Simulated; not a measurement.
TlI (zincblende), relaxed with r2SCAN. It is cubic, F-43m (No. 216); conventional cell a = 7.887 Å, 61.32 Å³ an atom. Tl has 4 I at 3.42 Å; I has 4 Tl at 3.42 Å.

The axes x, y and z are those of this cell:
```
Tl I
1.0
     0.00000    3.94330    3.94330
     3.94330    0.00000    3.94330
     3.94330    3.94330    0.00000
Tl I
1 1
Direct
  0.00000 0.00000 0.00000
  0.25000 0.25000 0.25000
```

Unstrained: The PBE gap is indirect, 2.626 eV (W to X), below the direct gap of 2.803 eV at X. With r2SCAN the valence top lies at W and the conduction bottom at X, 2.951 eV higher; the smallest vertical gap, at X, is 3.133 eV. With HSE06 the valence top lies at W and the conduction bottom at X, 3.317 eV higher; the smallest vertical gap, at X, is 3.503 eV. Meshes: PBE 6×6×6, r2SCAN 6×6×6, HSE06 4×4×4. Strains are changes of length per length. After each strain the atoms were relaxed again with r2SCAN in this cell and within any symmetry left, so distortions that break it or need a larger cell weren't tested; points keep the names that they have in the unstrained zone. (Calculated; spin-unpolarised; the phase may be known or hypothetical.)

(1) Apply uniaxial +5.25 % along x, other directions held. How far does the gap move, against the unstrained cell?

(2) Estimate what uniaxial -3.11 % along z, other directions held does to the gap.

(3) One strain changed the r2SCAN stress by xx -1.13, yy -1.13, zz -1.13 GPa (compression positive) and the gap by +0.208 eV (PBE), +0.261 eV (r2SCAN), +0.274 eV (HSE06). Which kind of strain was it, and roughly how large?

Answers

(1) HSE06: the gap goes from 3.317 to 3.387 eV (+0.070 eV).

(2) HSE06: the gap goes from 3.317 to 3.189 eV (-0.128 eV).

(3) Isotropic +5.81 % on every length. The pattern of the stress gives the kind; the size needs the stiffness, so it is an estimate.

Spin-orbit coupling is left out; in compounds of Pb, Bi, Tl or Hg it can lower a gap by up to about 1 eV, split its edges or invert the bands.

The meshes of the hybrids are coarse, so their gaps aren't converged to the digits shown.

For some runs the program warns that the potential is rough where the density is thin, which bears on the empty states there.

Wall times with 2 atoms in the input: PBE single point (2 runs), 0.58 to 3.2 s each; r2SCAN single point (2 runs), 1.4 to 5.1 s each; HSE06 single point (4 runs), 18 to 55 s each. They ran on 4 threads of AMD EPYC 9R45 (Zen 5), where recorded. Launch command of the longest: `dft run input.yaml --threads 4 --pin off --max-ram 3686MiB --backend cpu --events-out ev --progress --plain --runs-dir out`. This isn't a like-for-like benchmark. Some hosts were shared, and the program was a development build.
